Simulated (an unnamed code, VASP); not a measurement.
# Cross-check of Ru (free-standing square Ru monolayer, spacing 2.603 A) between VASP and the unnamed code, part 2 of 2

Wanted: the spread between two codes on one cell, functional and k mesh. The cell is taken from a series of runs on this material, whose earlier steps may have relaxed, scaled, displaced or heated it; both programs get it as it stands.

VASP 6.6.1 and the unnamed code.

So far: The structure; VASP: single point, PBE, pair 1; the unnamed code: single point, PBE, pair 1; Differences; the unnamed code: single point, PBE, pair 2; VASP: single point, PBE, pair 2.

### 6. VASP: single point, PBE, pair 2 (continued)

Level of this step: PBE; plane waves and PAW (Ru_pv) (VASP).

Numbers of over 12 decimals in the logs are rounded to 6 here.

Parts of OUTCAR (step 6):

```text
  Total       -1.4222663     -1.4222663     -0.0094697      0.0000000      0.0000000      0.0000000
  in kB      -27.6118727    -27.6118727     -0.1838447      0.0000000      0.0000000      0.0000000
  external PRESSURE =     -18.4691967 kB  Pullay stress =       0.0000000 kB

  FREE ENERGIE OF THE ION-ELECTRON SYSTEM (eV)
  ---------------------------------------------------
  free  energy   TOTEN  =        -6.9715011230 eV

  energy  without entropy=       -6.9574660614  energy(sigma->0) =       -6.96448359

[... 2 parts as in an earlier step ...]

[... 2 further parts left out ...]
[key lines of the parts left out:]
E-fermi :  -2.3907
```

### 7. Differences

What differs besides the data sets and the points named for the pairs above, as far as they apply: the data sets hold 16 valence electrons in the unnamed code (on its PAW soft_1 files) and 14 in VASP. Total energies have different zeros and are not compared.

Both answers:

| quantity | unnamed code | VASP | difference |
| --- | --- | --- | --- |
| pressure (GPa) | -1.87 | -1.85 | -0.02 |

Where the cell holds vacuum, a pressure given here is an average over it and none of the material.

### 8. The unnamed code: single point, PBE, pair 3

A single point takes one fixed geometry, so differences don't come from the geometry; what else differs is listed under the comparison.

The cell is taken from a series of runs on this material, whose earlier steps may have relaxed, scaled, displaced or heated it; both programs get it as it stands.

Input file input.yaml:

```yaml
crystal:
  lattice:
    - [2.52370213, 0.0, 0.0]
    - [0.0, 2.52370213, 0.0]
    - [0.0, 0.0, 14.0]
  atoms:
    - { symbol: Ru, position: [0.0, 0.0, 0.5] }
kpoints:
  mp_grid: { grid: [22, 22, 1] }
hamiltonian:
  xc: pbe
  pseudopotentials: { kind: paw, paw: { folder: soft_1 } }
scf:
  occupations: { method: fermi_dirac, width: 0.05 }
  max_iter: 120
  convergence: { dr2_threshold: 1.0e-08 }
basis:
  ecutwfc: 420.0
output:
  stress: true
```

Run with:

```console
$ dft run input.yaml --threads 1 --pin off --max-ram 2560MiB --backend cpu --events-out ev --progress --plain --runs-dir out
```

The program printed:

```text
[...]
Crystal: 1 atoms, lattice volume = 89.167 Å³
Basis set: ecut = 420 eV, 1735 PW (Γ)
Bands: 12, of which v1, the nominal top of the filled ones, is band 8 counted from 1 (7 counted from 0)
Symmetry: 16 space group operations
[...]
k-points: 78 of 484
[...]
SCF iter   1: F=—  HF=-5876.522802 eV  |F-HF|=—  |Δ(HF+E_count)|=         —  Δρ=3.46e-2  dr2=9.95e-1  ethr=3.10e-3  ⟨swp⟩=6.1  Hψ=5695  notcnv=0
[...]
SCF iter   8: F=-5876.269116 eV  HF=-5876.269116 eV  |F-HF|=2.04e-9  |Δ(HF+E_count)|=   5.71e-8  Δρ=1.35e-6  dr2=1.08e-9  ethr=6.25e-11  ⟨swp⟩=5.5  Hψ=3456  notcnv=0
SCF 1 converged in 8 iterations: F = -5876.269116 eV  dr2 = 1.08e-9
[...]
SCF converged after 8 iterations
Free energy (F): -5876.269116 eV
[...]
Internal energy: -5876.251341 eV  (E = F + TS)
E sigma→0 (E₀):  -5876.260228 eV
Entropy (-TS):   -0.017775 eV (-17.775 meV/atom)
Fermi energy:    -1.024976 eV
[...]
--- Stress (GPa, compression-positive) ---
       -6.401293       0.000000       0.000000
        0.000000      -6.401293       0.000000
        0.000000       0.000000      -0.000587
  P = ⅓ Tr σ = -4.2677 GPa (-42.677 kbar)
```

It took 3.5 s on 1 thread of Arm Neoverse V2, shared host; peak memory 0.34 GiB.

### 9. VASP: single point, PBE, pair 3

The same cell, functional, mesh and smearing now go to VASP, with its own data sets.

Input file INCAR:

```
SYSTEM = Ru
PREC = Accurate
ENCUT = 500
EDIFF = 1E-06
NELM = 120
ISMEAR = -1
SIGMA = 0.05
LREAL = .FALSE.
ALGO = Normal
GGA = PE
NBANDS = 13
LASPH = .TRUE.
LORBIT = 11
LWAVE = .FALSE.
LCHARG = .FALSE.
ISIF = 2
GGA_COMPAT = .FALSE.
```

Input file POSCAR:

```
Ru
1.0
    2.5237021300      0.0000000000      0.0000000000
    0.0000000000      2.5237021300      0.0000000000
    0.0000000000      0.0000000000     14.0000000000
Ru
1
Direct
    0.0000000000      0.0000000000      0.5000000000
```

Input file KPOINTS:

```
Automatic mesh
0
Gamma
22 22 1
0 0 0
```

PAW data sets: Ru_pv (PBE family, release 64).

Run with:

```console
$ mpirun -np 1 vasp_std
```

The program printed:

```text
[... set-up lines as in an earlier step ...]
 entering main loop
       N       E                     dE             d eps       ncg     rms          rms(c)
DAV:   1     0.636965983531E+02    0.63697E+02   -0.80944E+03  2660   0.837E+02
DAV:   2    -0.570671969845E+01   -0.69403E+02   -0.64617E+02  2283   0.207E+02
DAV:   3    -0.702341280732E+01   -0.13167E+01   -0.12840E+01  2343   0.286E+01
DAV:   4    -0.704290959679E+01   -0.19497E-01   -0.19484E-01  2873   0.306E+00
[...]
DAV:  16    -0.677436897370E+01   -0.14802E-04   -0.61918E-07  1776   0.220E-03    0.271E-04
DAV:  17    -0.677437228768E+01   -0.33140E-05   -0.15614E-07  1578   0.115E-03    0.849E-05
DAV:  18    -0.677437249692E+01   -0.20923E-06   -0.13624E-08  1644   0.353E-04
   1 F= -.67743725E+01 E0= -.67654725E+01  d E =-.178001E-01
```

Hardware: 1 MPI rank of Intel Xeon 6975P-C (Granite Rapids), shared host.

OUTCAR, selected parts (step 9):

```text
  Total       -3.5570646     -3.5570646     -0.0101319      0.0000000      0.0000000      0.0000000
  in kB      -63.9143113    -63.9143113     -0.1820519      0.0000000      0.0000000      0.0000000
  external PRESSURE =     -42.6702248 kB  Pullay stress =       0.0000000 kB

 POSITION                                       TOTAL-FORCE (eV/Angst)
 -----------------------------------------------------------------------------------
      0.00000      0.00000      7.00000         0.000000      0.000000      0.000000
 -----------------------------------------------------------------------------------
    total drift:                               -0.000000      0.000000      0.000000

  FREE ENERGIE OF THE ION-ELECTRON SYSTEM (eV)
  ---------------------------------------------------
  free  energy   TOTEN  =        -6.7743724969 eV

  energy  without entropy=       -6.7565724325  energy(sigma->0) =       -6.76547246

[... 1 part as in an earlier step ...]

[... 2 further parts left out ...]
[key lines of the parts left out:]
E-fermi :  -2.6267
```

### 10. Differences

What differs besides the data sets and the points named for the pairs above, as far as they apply: the data sets hold 16 valence electrons in the unnamed code (on its PAW soft_1 files) and 14 in VASP. Total energies have different zeros and are not compared.

Both answers:

| quantity | unnamed code | VASP | difference |
| --- | --- | --- | --- |
| pressure (GPa) | -4.27 | -4.27 | 0.00 |

Where the cell holds vacuum, a pressure given here is an average over it and none of the material.

### 11. Summary of results

| Quantity | Value |
| --- | --- |
| difference in pressure (single point, PBE, pair 1) | -0.063 GPa |
| difference in pressure (single point, PBE, pair 2) | -0.023 GPa |
| difference in pressure (single point, PBE, pair 3) | -7.0e-4 GPa |

In words: The difference in pressure is -0.063 GPa (single point, PBE, pair 1), within the 1 GPa picked in this series as the mark of a large difference. The data sets hold unlike numbers of valence electrons (16 in the unnamed code and 14 in VASP), so part of the differences may come from the potentials. 5 further pairs of this series are not shown here. How closely two codes agree says nothing of how well the functional describes the real material.

[Lines on the potential files, build, host, timing and source positions are cut from VASP's logs without a mark.]

[Logs are printed without paths, hosts, clocks, repeated set-up lines and the standing remarks that a program may print on its own settings, such as how far it seeks lower states.]

[Hosts, paths, dates, database ids (printed as entryN), source tags and the programs' standing remarks are cut or masked in the printed files.]

[VASP runs that did not converge can be left out without a line of their own.]
